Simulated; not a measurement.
# K3IO: the cost of one run

Computed with an electronic-structure code (DFT LDA, scalar-relativistic, plane waves, PAW, unless a step's input says otherwise).

## 1. The structure to begin with

It takes space group Pm-3m (No. 221, cubic). Conventional cell: a = 5.283 Å, b = 5.283 Å, c = 5.283 Å, α = 90.00°, β = 90.00°, γ = 90.00°. K (site symmetry 4/mmm) has 2 O at 2.64 Å and 8 K at 3.74 Å and 4 I at 3.74 Å as nearest neighbours. I (site symmetry m-3m) is surrounded by 12 K at 3.74 Å. O (site symmetry m-3m) is surrounded by 6 K at 2.64 Å.

As a file:

```
CELL_PARAMETERS angstrom
5.28300 0.00000 0.00000
0.00000 5.28300 0.00000
0.00000 0.00000 5.28300
ATOMIC_POSITIONS crystal
K 0.50000 0.00000 0.00000
K 0.00000 0.50000 0.00000
K 0.00000 0.00000 0.50000
I 0.50000 0.50000 0.50000
O 0.00000 0.00000 0.00000
```

No relaxation comes first: the listed cell is the starting point.

## 2. The reference cell

Reference values: F = -12403.8821 eV; pressure -1.84 GPa; largest force 0.000 eV/Å; gap on the mesh 0.97 eV. It was computed beforehand with the settings of the runs below.

## 3. Next: a two-dimensional strain map

The cell is strained by p along both x and y and by q along z, with fractional coordinates fixed.

## 4. p = -0.050, q = -0.050

input.yaml reads:

```yaml
crystal:
  lattice:
    - [5.01885, 0.0, 0.0]
    - [0.0, 5.01885, 0.0]
    - [0.0, 0.0, 5.01885]
  atoms:
    - { symbol: K, position: [0.5, 0.0, 0.0] }
    - { symbol: K, position: [0.0, 0.5, 0.0] }
    - { symbol: K, position: [0.0, 0.0, 0.5] }
    - { symbol: I, position: [0.5, 0.5, 0.5] }
    - { symbol: O, position: [0.0, 0.0, 0.0] }
basis:
  ecutwfc: 420
kpoints:
  mp_grid: { grid: [6, 6, 6] }
hamiltonian:
  xc: lda
scf:
  occupations: { method: gaussian, width: 0.05 }
output:
  forces: true
  stress: true
  eigenvalues: true
```

What time and memory should one allow on 1 thread of an Arm CPU, shared host?

About 8.8 s, with a peak of 0.36 GiB.
